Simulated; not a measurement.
Input

```yaml
crystal:
  lattice:
    - [7.7544294589, 0.0, 0.0]
    - [-3.8772147295, 6.7155329032, 0.0]
    - [0.0, 0.0, 4.6221043706]
  atoms:
    - { symbol: K, position: [1.0, 0.0, 0.0] }
    - { symbol: K, position: [0.3333333333, 0.6666666667, 0.5] }
    - { symbol: K, position: [0.6666666667, 0.3333333333, 0.5] }
hamiltonian:
  xc: revpbe
  pseudopotentials:
    kind: paw
    paw:
      K: "pseudopotentials/K.paw"
basis:
  ecutwfc: 420
  fft_grid_basis: typed
kpoints:
  mp_grid: { grid: [6, 6, 9], shift: [0, 0, 0] }
magnetization:
  spin_polarized: false
scf:
  occupations: { method: fermi_dirac, width: 0.1 }
```

Output

```
Engine: dft, aarch64-unknown-linux-gnu
Pseudopotentials: kind: paw
Pseudopotential: K, paw, valence charge 9, recommended cutoff 420 eV (normal) 
Functional definition: revPBE
  parameter kappa = 1.245
  parameter beta = 0.06672455060314922
  exchange = pbe_x(kappa = kappa, mu = beta*pi^2/3)
  correlation = pbe_c(beta = beta)
Crystal: 3 atoms, lattice volume = 240.697 Å³
Basis set: ecut = 420 eV, 4701 PW (Γ)
Bands: 18, of which v1, the nominal top of the filled ones, is band 14 counted from 1 (13 counted from 0)
Symmetry: 24 space group operations
Space group: P6/mmm (ITA 191), of the structure as read, at distance tolerance 6.2e-5 Å
k-points: 35 of 324
Non-local potential: K, projectors of the file, l = 0: 3, l = 1: 2, l = 2: 2
PAW form: soft (Blöchl's): semilocal exchange-correlation on the pseudo side does not see the compensation charge
PAW frozen core: K, regenerated for the run's functional, and the local potential with it (the file was generated under x = pbe(κ = 0.804, μ = 0.2195149727645171), c = pbe(β = 0.06672455060314922))
PAW one-centre angular grid: K, 110 points (default); XC on 64 Gauss nodes
Initial density: superposition of atomic densities (neutral atoms: chi_scale 0, normalization atom), corrected by the library's trained network
Initial wavefunctions: pseudopotential atomic-orbital guess
Functional: x = revpbe(κ = 1.245, μ = 0.2195149727645171), c = pbe(β = 0.06672455060314922)
SCF iter   1: F=—  HF=-4622.653157 eV  |F-HF|=—  |Δ(HF+E_count)|=         —  Δρ=1.23e-3  dr2=2.18e-3  ethr=1.77e-3  ⟨swp⟩=6.4  Hψ=3598  notcnv=0
SCF iter   2: F=—  HF=-4622.654107 eV  |F-HF|=—  |Δ(HF+E_count)|=   9.50e-4  Δρ=6.99e-4  dr2=8.71e-4  ethr=8.07e-6  ⟨swp⟩=2.2  Hψ=1047  notcnv=0
SCF iter   3: F=—  HF=-4622.655015 eV  |F-HF|=—  |Δ(HF+E_count)|=   9.08e-4  Δρ=1.06e-4  dr2=8.14e-5  ethr=3.23e-6  ⟨swp⟩=3.0  Hψ=1176  notcnv=0
SCF iter   4: F=—  HF=-4622.655051 eV  |F-HF|=—  |Δ(HF+E_count)|=   3.64e-5  Δρ=4.27e-5  dr2=1.37e-5  ethr=3.01e-7  ⟨swp⟩=1.9  Hψ=689  notcnv=0
SCF iter   5: F=—  HF=-4622.655051 eV  |F-HF|=—  |Δ(HF+E_count)|=   4.76e-7  Δρ=1.63e-5  dr2=1.06e-6  ethr=5.08e-8  ⟨swp⟩=2.4  Hψ=886  notcnv=0
SCF iter   6: F=—  HF=-4622.655051 eV  |F-HF|=—  |Δ(HF+E_count)|=   3.29e-7  Δρ=5.08e-6  dr2=1.30e-7  ethr=3.91e-9  ⟨swp⟩=2.3  Hψ=811  notcnv=0
SCF iter   7: F=-4622.655051 eV  HF=-4622.655051 eV  |F-HF|=2.47e-9  |Δ(HF+E_count)|=   7.73e-8  Δρ=1.48e-6  dr2=2.66e-8  ethr=3.70e-10  ⟨swp⟩=2.0  Hψ=1178  notcnv=0
SCF 1 converged in 7 iterations: F = -4622.655051 eV  dr2 = 2.66e-8
SCF converged after 7 iterations
Free energy (F): -4622.655051 eV
Harris-Foulkes:  -4622.655051 eV  (|F-HF|=2.47e-9)
Internal energy: -4622.571741 eV  (E = F + TS)
E sigma→0 (E₀):  -4622.613396 eV
Entropy (-TS):   -0.083310 eV (-27.770 meV/atom)
Fermi energy:    1.533077 eV
--- Per-component energies (eV) ---
  E_band       = -437.837364
  E_kinetic    = 756.826801
  E_local      = -2324.073879  (includes V_loc(G=0)·N_el)
  E_nonlocal   = 36.709610
  E_hartree    = 833.800030
  E_xc         = -402.939829
  E_vxc        = -489.639944  (∫ρ·V_xc dr)
  E_paw        = -2352.963268  (= ΣΔE_a)
  E_vpaw       = -85.258562  (= ΣTr[D̂ρ^β])
  E_aug_tail   = -0.000010  (compensation charges beyond the density's cutoff)
  E_ewald      = -1169.822912
  E_core_change = -0.108286  (= ΣΔE_core)
  E_smearing   = -0.083310  (= −TS)
  E_closure    = -0.000000  (closes the sum)
  Σ components = -4622.655051   (vs F -4622.655051, Δ=0.00e0)
```

Time and hardware: the run behind this (3 atoms in its input) took 2.9 s of wall time on 2 threads (processor not recorded). The program was a development build.
